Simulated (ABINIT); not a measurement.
Set up this calculation in ABINIT 10.8.3 (patched build), as the native input.

* Task: single point
* Functional: PBE
* Potentials or basis: JTH PAW PBE v2.0
* Cutoff: 626 eV
* k mesh: 10 × 10 × 10
* Occupations: fermi-dirac, width 0.05 eV
* Spin: no spin polarisation
* Fine-grid cutoff: 1224.51 eV

Crystal: ZnO.

```xyz
2
Lattice="2.6882 0.0000 0.0000 0.0000 2.6882 0.0000 0.0000 0.0000 2.6882" Properties=species:S:1:pos:R:3 pbc="T T T"
Zn    0.0422    0.0222    0.0439
O     1.3756    1.3655    1.3741
```

The cell was built by a generator and needn't be a form met in nature.

The cell isn't the ideal one: atoms moved at random, drawn with an rms of 0.05 Å.

The input as run:

run.abi

```
# Pseudopotentials
pp_dirpath "./"
pseudos "Zn.GGA_PBE-JTH.xml, O.GGA_PBE-JTH.xml"

# Structure
acell 3*1.0
rprim
     5.0799806655     0.0000000000     0.0000000000
     0.0000000000     5.0799806655     0.0000000000
     0.0000000000     0.0000000000     5.0799806655
ntypat 2
znucl 30 8
natom 2
typat 1 2
xcart
     0.0422102734     0.0221884853     0.0438984693
     1.3756377033     1.3654789577     1.3741215529 Angstrom
chkprim 0
chksymtnons 0
tolsym 1.0e-6

# Plane-wave basis
ecut 23.0
pawecutdg 45.0
pawxcdev 0

# k points
kptopt 1
ngkpt 10 10 10
nshiftk 1
shiftk 0.0 0.0 0.0

# Exchange and correlation
ixc 11

# Bands and occupations
nband 13
occopt 3
tsmear 0.05 eV

# SCF cycle
nstep 100
tolvrs 1.0e-9

# Output
iomode 3
prtwf 0
prtden 0
prteig 0
prtebands 0
enunit 2
```

Potentials or basis: JTH PAW PBE v2.0.

Launch:

```bash
$ abinit run.abi > log 2>&1
```

Results of the run:

| Item | Value |
| --- | --- |
| Pressure | -0.5 GPa |
| Largest force | 0.016 eV/Å |
| Band gap on the k mesh | none (metal or under the smearing width) |
| Valence electrons inside the program's atomic spheres | Zn 10.61; O 4.49 |

Wall time 4.7 min on 1 thread of Arm Neoverse V1 (shared host), peak memory 0.25 GiB.
